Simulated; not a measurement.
All numbers below come from DFT PBE, scalar-relativistic, plane waves, PAW. Settings: cutoff 420 eV, Γ-centred meshes spaced at most about 0.3 Å⁻¹, and about 0.25 Å⁻¹ or finer for metals (2π included), Gaussian smearing. No spin polarisation.

Each guess is relaxed in cell and atoms at zero pressure, on a coarse mesh first where it starts far from rest and then on a converged one. The steps can't lower the symmetry of the start, but it can rise. Energies are static (0 K, no zero-point motion).

Two unrelaxed guesses for Lu5N:

A.

```yaml
crystal:
  lattice:
    - [5.30770, 0.00000, 0.00000]
    - [-2.65385, 4.59660, 0.00000]
    - [0.00000, 0.00000, 5.93606]
  atoms:
    - { symbol: Lu, position: [0.50000, 0.00000, 0.00000] }
    - { symbol: Lu, position: [0.00000, 0.50000, 0.00000] }
    - { symbol: Lu, position: [0.50000, 0.50000, 0.00000] }
    - { symbol: Lu, position: [0.33333, 0.66667, 0.50000] }
    - { symbol: Lu, position: [0.66667, 0.33333, 0.50000] }
    - { symbol: N, position: [0.00000, 0.00000, 0.00000] }
```

B.

```yaml
crystal:
  lattice:
    - [5.75699, 0.00000, 0.00000]
    - [-2.87850, 4.98570, 0.00000]
    - [0.00000, 0.00000, 4.67116]
  atoms:
    - { symbol: Lu, position: [0.00000, 0.50000, 0.50000] }
    - { symbol: Lu, position: [0.33333, 0.66667, 0.00000] }
    - { symbol: Lu, position: [0.66667, 0.33333, 0.00000] }
    - { symbol: Lu, position: [0.50000, 0.00000, 0.50000] }
    - { symbol: Lu, position: [0.50000, 0.50000, 0.50000] }
    - { symbol: N, position: [0.00000, 0.00000, 0.00000] }
```

Task: Where do they end, and which end is lower?

Result: A ends lower, by 0.40 eV/atom. A: P6/mmm at 24.1 Å³/atom → P6/mmm at 30.0 Å³/atom; B: P6/mmm at 22.3 Å³/atom → P6/mmm at 30.6 Å³/atom. Counting Lu atoms around N (those within 1.25 times the shortest such distance or 1.15 times the sum of covalent radii, 1.27 where that leaves under three; a plus sign parts nearer from farther groups; the shortest distance is added where it exceeds 1.18 times the sum of covalent radii), the end of A has N 6 and the end of B has N 6+12 from 3.5 Å. End of A. Conventional cell: a = 5.881 Å, c = 6.019 Å. Lu on a site of symmetry mmm has 2 N at 2.94 Å, 4 Lu at 2.94 Å and 4 Lu at 3.46 Å; Lu on a site of symmetry -6m2 is surrounded by 9 Lu at 3.40–3.46 Å; N is surrounded by 6 Lu at 2.94 Å. End of B. Conventional cell: a = 6.045 Å, c = 5.799 Å. Lu on a site of symmetry mmm has 4 Lu at 3.02 Å and 4 Lu at 3.38 Å; Lu on a site of symmetry -6m2 has 9 Lu at 3.38–3.49 Å and 3 N at 3.49 Å; N has 6 Lu at 3.49 Å and 12 Lu at 4.19 Å.

Ends held by symmetry can be saddle points. Neither end is the lowest form computed: that has space group P6/mmm (No. 191) and lies 174 meV/atom below the better end. Even the lowest of the cells shown lies +1.01 eV/atom against the elements. Some structure types and database cells were kept out of the candidates from the start, so a known form may be missing.
